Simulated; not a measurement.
**CoB2Mo2: reading a single point**

```xyz
5
Lattice="0.0000 0.0000 3.1896 3.5456 -2.2818 1.5948 3.5456 2.2818 -1.5948" Properties=species:S:1:pos:R:3 pbc="T T T"
Co    0.0000    0.0000    0.0000
Mo    4.9639    0.0000    1.5948
Mo    2.1274    0.0000    1.5948
B     3.5456   -0.9127    3.1896
B     3.5456    0.9127    0.0000
```

Single point with r2SCAN, no spin polarisation. Cutoff 500 eV, PAW datasets, 8×8×8 Γ-centred k mesh, gaussian filling (width 0.0198 eV).

Charges: Bader charges in e: Co -0.23, B -0.73, Mo +0.85. In the mean Mo gives up most and B takes most, against the order of Pauling's electronegativities.
Formation energy: -0.46 eV an atom against the elements' usual phases (free molecules for gases, crystals otherwise, with no correction for O₂ or N₂), so it is bound against them; other compounds may still compete. Relaxing would lower it.
Stress: The pressure is -5.5 GPa (compression positive), so with the atoms held at these fractions the cell would first shrink. The principal stresses -8.3, -4.7, -3.6 GPa differ, so its shape would change too.
Electronic structure: It is a metal, with about 2.6 states/eV a cell as the mean within 0.25 eV of the Fermi level, mostly Mo d (47 %) and Co d (43 %).
Forces: The largest is on B4 (and as large on other atoms): 0.44 eV/Å, components (0.00, -0.44, 0.00). It makes 180° with the line to a nearest neighbour, B5 at 1.83 Å, pointing away from it.

Origin: a known structure type with other elements, at an estimated volume, so it need not be a known compound. Caveats: no spin polarisation, so a magnetic state may lie lower; the k mesh is coarse if the cell is a metal.

The run behind this (5 atoms in its input) took 81 s on one thread (processor not recorded). The program was a development build.
